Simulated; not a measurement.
# Two self-consistent states of CuO, rocksalt type

Aim: solve CuO, rocksalt type (a borrowed structure type, volume estimated) from each of its saved states, at one geometry and mesh, and see which is lowest and how they differ.

All numbers below are computed with an electronic-structure code (DFT, r2SCAN, plane waves, PAW).

### 1 Geometry

It takes space group Fm-3m (No. 225, cubic). Conventional cell: a = 4.265 Å, b = 4.265 Å, c = 4.265 Å, α = 90.00°, β = 90.00°, γ = 90.00°. Cu (site symmetry m-3m) is surrounded by 6 O at 2.13 Å. Around O (site symmetry m-3m) lie 6 Cu at 2.13 Å.

The coordinates stand in the input below.

The states: A, Cu1 up, Cu2 up, O3 up, O4 up (collinear spin); B, no atom with a moment over 0.3 μB (collinear spin). Each run reads its own saved solution as saved_state.

### 2 Run from state A

The input, input.yaml:

```yaml
crystal:
  lattice:
    - [4.26459637, 2.13229818, 2.13229818]
    - [2.13229818, 4.26459637, 2.13229818]
    - [2.13229818, 2.13229818, 4.26459637]
  atoms:
    - { symbol: Cu, position: [0.0, 0.0, 0.0], spin: 1.0 }
    - { symbol: Cu, position: [0.5, 0.5, 0.5], spin: 1.0 }
    - { symbol: O, position: [0.25, 0.25, 0.25] }
    - { symbol: O, position: [0.75, 0.75, 0.75] }
kpoints:
  mp_grid: { grid: [7, 7, 7], shift: [0.0, 0.0, 0.0] }
  band_path:
    path:
      - [1.125, 1.125, 0.75]
      - [0.0, 0.0, 0.0]
      - [1.0, 1.0, 1.0]
      - [1.0, 1.25, 0.75]
      - [0.5, 1.0, 0.5]
    npoints: 13
magnetization:
  spin_polarized: true
scf:
  occupations: { method: fermi_dirac }
  lower_state_search: "off"
  max_iter: 200
hamiltonian:
  pseudopotentials: { kind: paw }
  xc: r2scan
basis:
  ecutwfc: 500
  fft_grid_basis: typed
output:
  forces: true
  stress: true
  eigenvalues: true
  bader: true
  populations: true
  elf: true
  write_potential: true
  volumetric_format: npy
  dos:
    e_range: [-12, 8]
    de: 0.05
    projected: { site_lists: { Cu: [Cu], O: [O] } }
checkpoint:
  read: saved_state
```

What it wrote (excerpt; [...] marks lines left out):

```text
Warning: RAYON_NUM_THREADS=1 ignored (pool sized by the plan → 1); use --threads N
[...]
Pseudopotentials: kind: paw
Pseudopotential: Cu, paw, valence charge 19, recommended cutoff 500 eV (meta_gga), Cu.paw
Pseudopotential: O, paw, valence charge 6, recommended cutoff 500 eV (meta_gga), O.paw
Functional definition: r2SCAN
[...]
Crystal: 4 atoms, lattice volume = 38.780 Å³
Basis set: ecut = 500 eV, 1007 PW (Γ), exchange–correlation on 160×160×160 points (64 copies of the dense FFT grid, shifted against one another)
Bands: 32, of which v1, the nominal top of the filled ones, is band 25 counted from 1 (24 counted from 0)
Symmetry: 24 space group operations
Space group: Fm-3m (ITA 225), of the structure as read, at distance tolerance 3.4e-5 Å
Magnetic group: BNS 225.116 (UNI 1618), of the structure as read, at distance tolerance 3.4e-5 Å
k-points: 44 of 343
[...]
Starting moments: Σ|m| = 2 μB on 2 of 4 sites; this step starts from the density that it was given
[...]
SCF iter   1: F=-14396.768285 eV  HF=-14396.607810 eV  |F-HF|=1.60e-1  |Δ(HF+E_count)|=         —  Δρ=7.46e-3 (↑7.30e-3 ↓7.46e-3)  dr2=3.61e-3  dr2_τ=7.43e-4  dr2_m=5.21e-3  M=1.918 μB ∫|m|=2.033 μB  β_m=1.00  ethr=7.24e-6  ⟨swp⟩=2.0  Hψ=15356  notcnv=0
[...]
spin=Collinear: Kerker preconditioning applied to the charge; magnetization (m = ρ↑ − ρ↓) channel mixes plain (no charge-response kernel on spin).
[...]
SCF converged after 9 iterations
Magnetization: 1.9185 μB (25.9592 up, 24.0408 down)
Absolute magnetization: 2.0267 μB (∫|ρ↑−ρ↓|, with the PAW one-centre terms)
Spin contamination: 0.0071 ħ² per cell (⟨S²⟩ above its minimum at these occupations)
Per-site moments (μB) at R_I (Å): [(0.6236133871972137, 0.8795730023437497), (0.6236133871972139, 0.8795730023437497), (0.3539436519699173, 0.87957300234375), (0.3539436519699173, 0.8795730023437497)]
Free energy (F): -14396.774057 eV
[...]
E sigma→0 (E₀):  -14396.743023 eV
Entropy (-TS):   -0.062069 eV (-15.517 meV/atom)
Fermi energy:    12.565063 eV
[...]
--- Forces (eV/Å), atoms counted from 1 ---
  atom   1  Cu     0.00000000     0.00000000     0.00000000
  atom   2  Cu     0.00000000    -0.00000000     0.00000000
  atom   3  O      0.00000000     0.00000000     0.00000000
  atom   4  O      0.00000000     0.00000000     0.00000000
[...]
--- Stress (GPa, compression-positive) ---
       -7.823826       0.050058       0.050058
        0.050058      -7.823826       0.050058
        0.050058       0.050058      -7.823826
  P = ⅓ Tr σ = -7.8238 GPa (-78.238 kbar)
--- Band table (eV; the first three rows and the last of 88) ---
[...]
--- Löwdin populations: 4 sites ---
  site symbol       q [e]    m [muB]
     0     Cu     17.8820     0.5468
     1     Cu     17.8820     0.5468
     2      O      6.9986     0.4121
     3      O      6.9986     0.4121
  spilling = 0.004778 (of n_electrons = 50.000000)
--- Bader charges: 4 sites ---
  site symbol  charge [e]  shift [e]    m [muB]
     0     Cu      1.1478     0.0023     0.6104
     1     Cu      1.1478     0.0023     0.6104
     2      O     -1.1478     0.0023     0.3488
     3      O     -1.1478     0.0023     0.3488
  estimated error of the sums over rays = 3.9e-4 e
```

Wall time 71 s (1 thread of an x86-64 CPU, shared host); peak memory 0.76 GiB.

### 3 State A: levels and charges

States per cell by energy window, from dos.tsv and pdos.tsv (tetrahedra; eV from the Fermi level):

| from | to | total | up | down | Cu d | O p |
| --- | --- | --- | --- | --- | --- | --- |
| -8.0 | -7.0 | 0.27 | 0.24 | 0.03 | 0.05 | 0.18 |
| -7.0 | -6.0 | 2.56 | 1.53 | 1.03 | 0.46 | 1.72 |
| -6.0 | -5.0 | 3.64 | 2.56 | 1.08 | 1.25 | 2.23 |
| -5.0 | -4.0 | 4.30 | 1.56 | 2.75 | 1.66 | 2.56 |
| -4.0 | -3.0 | 1.44 | 0.36 | 1.08 | 0.73 | 0.69 |
| -3.0 | -2.0 | 8.04 | 6.02 | 2.03 | 7.34 | 0.58 |
| -2.0 | -1.0 | 6.41 | 2.35 | 4.08 | 5.00 | 1.25 |
| -1.0 | 0.0 | 3.34 | 1.39 | 1.96 | 2.17 | 1.04 |
| 0.0 | 1.0 | 1.59 | 0.00 | 1.59 | 0.95 | 0.57 |
| 1.0 | 2.0 | 0.39 | 0.00 | 0.39 | 0.21 | 0.17 |
| 2.0 | 3.0 | 0.04 | 0.03 | 0.01 | 0.00 | 0.00 |
| 3.0 | 4.0 | 0.11 | 0.07 | 0.04 | 0.00 | 0.02 |
| 4.0 | 5.0 | 0.21 | 0.12 | 0.09 | 0.00 | 0.05 |

Gathered by element (positive charge: electrons given up): Löwdin charges also hold the electrons that the projection spills.

| element | atoms | Bader charge (e) | Bader volume (Å³) | Löwdin charge (e) | Bader moment, size (μB) |
| --- | --- | --- | --- | --- | --- |
| Cu | 2 | +1.15 | 8.9 | +1.12 | 0.61 |
| O | 2 | -1.15 | 10.5 | -1.00 | 0.35 |

The Löwdin projection spills 0.5 % of the electrons and depends on the orbitals chosen; where it disagrees with Bader's partition, neither is an observable.

The main site moments: Cu1 up, Cu2 up, O3 up, O4 up.

### 4 State B: the run

input.yaml, as its differences from that of step 2:

```diff
@@ -7,3 +7,3 @@
     - { symbol: Cu, position: [0.0, 0.0, 0.0], spin: 1.0 }
-    - { symbol: Cu, position: [0.5, 0.5, 0.5], spin: 1.0 }
+    - { symbol: Cu, position: [0.5, 0.5, 0.5], spin: -1.0 }
     - { symbol: O, position: [0.25, 0.25, 0.25] }
@@ -12,10 +12,2 @@
   mp_grid: { grid: [7, 7, 7], shift: [0.0, 0.0, 0.0] }
-  band_path:
-    path:
-      - [1.125, 1.125, 0.75]
-      - [0.0, 0.0, 0.0]
-      - [1.0, 1.0, 1.0]
-      - [1.0, 1.25, 0.75]
-      - [0.5, 1.0, 0.5]
-    npoints: 13
 magnetization:
```

What it wrote (excerpt; [...] marks lines left out):

```text
Warning: RAYON_NUM_THREADS=1 ignored (pool sized by the plan → 1); use --threads N
[...]
[... 4 set-up lines as earlier in the session ...]
[...]
Crystal: 4 atoms, lattice volume = 38.780 Å³
Basis set: ecut = 500 eV, 1007 PW (Γ), exchange–correlation on 160×160×160 points (64 copies of the dense FFT grid, shifted against one another)
Bands: 32, of which v1, the nominal top of the filled ones, is band 25 counted from 1 (24 counted from 0)
Symmetry: 12 space group operations
Space group: R-3m (ITA 166), of the structure as read, at distance tolerance 3.4e-5 Å
Magnetic group: BNS 166.102 (UNI 1332), of the structure as read, at distance tolerance 3.4e-5 Å
k-points: 44 of 343
[...]
  atom   1  Cu    -0.00000000     0.00000000     0.00000000
  atom   2  Cu     0.00000000     0.00000000     0.00000000
  atom   3  O      0.00000384     0.00000384     0.00000384
  atom   4  O     -0.00000384    -0.00000384    -0.00000384
[...]
--- Stress (GPa, compression-positive) ---
       -9.682450      -0.087866      -0.087866
       -0.087866      -9.682450      -0.087866
       -0.087866      -0.087866      -9.682450
  P = ⅓ Tr σ = -9.6824 GPa (-96.824 kbar)
--- Band table (eV; the first three rows and the last of 88) ---
[...]
--- Löwdin populations: 4 sites ---
  site symbol       q [e]    m [muB]
     0     Cu     17.9197     0.0997
     1     Cu     17.9197    -0.0997
     2      O      6.9677     0.0000
     3      O      6.9677     0.0000
  spilling = 0.004506 (of n_electrons = 50.000000)
--- Bader charges: 4 sites ---
  site symbol  charge [e]  shift [e]    m [muB]
     0     Cu      1.1157     0.0022     0.1056
     1     Cu      1.1157     0.0022    -0.1055
     2      O     -1.1157     0.0022     0.0000
     3      O     -1.1157     0.0022     0.0000
  estimated error of the sums over rays = 4.1e-4 e
```

Wall time 1.8 min (1 thread of an x86-64 CPU, shared host); peak memory 0.77 GiB.

### 5 State B: levels and charges

Counts of states in windows (eV from the Fermi level; tetrahedra), total and projected:

| from | to | total | Cu d | O p |
| --- | --- | --- | --- | --- |
| -8.0 | -7.0 | 0.19 | 0.03 | 0.12 |
| -7.0 | -6.0 | 2.81 | 0.44 | 1.97 |
| -6.0 | -5.0 | 2.41 | 0.63 | 1.63 |
| -5.0 | -4.0 | 5.58 | 2.09 | 3.41 |
| -4.0 | -3.0 | 1.01 | 0.38 | 0.61 |
| -3.0 | -2.0 | 4.77 | 4.49 | 0.26 |
| -2.0 | -1.0 | 9.88 | 8.54 | 1.09 |
| -1.0 | 0.0 | 3.13 | 2.00 | 0.98 |
| 0.0 | 1.0 | 2.22 | 1.21 | 0.96 |
| 1.0 | 2.0 | 0.00 | 0.00 | 0.00 |
| 2.0 | 3.0 | 0.03 | 0.00 | 0.00 |
| 3.0 | 4.0 | 0.11 | 0.00 | 0.02 |
| 4.0 | 5.0 | 0.21 | 0.00 | 0.05 |

By element, from the tables in the log (a charge is positive for electrons lost): Löwdin charges also hold the electrons that the projection spills.

| element | atoms | Bader charge (e) | Bader volume (Å³) | Löwdin charge (e) | Bader moment, size (μB) |
| --- | --- | --- | --- | --- | --- |
| Cu | 2 | +1.12 | 8.9 | +1.08 | 0.11 |
| O | 2 | -1.12 | 10.5 | -0.97 | 0.00 |

The Löwdin projection spills 0.5 % of the electrons and depends on the orbitals chosen; where it disagrees with Bader's partition, neither is an observable.

### 6 Comparison

| state | free energy (meV/atom) | largest site moment (μB) | size of the net moment (μB/cell) | gap (eV) | pressure (GPa) | largest force (eV/Å) | SCF cycles |
| --- | --- | --- | --- | --- | --- | --- | --- |
| A | 0.0 | 0.62 | 1.92 | metal | -7.8 | 0.00 | 9 |
| B | 23.7 | 0.11 | 0.00 | metal | -9.7 | 0.00 | 26 |

State A wins by 23.7 meV per atom over B. At the same volume their pressures differ by 1.9 GPa, the state with the larger moments having the higher pressure, so it wants the larger volume. Every run converged, so convergence alone does not show that a state is the lowest.

Limits of this run: a 3d oxide or halide that comes out metallic without a U or exact exchange, which may be an insulator in nature; the k mesh is coarse for a cell without a gap.
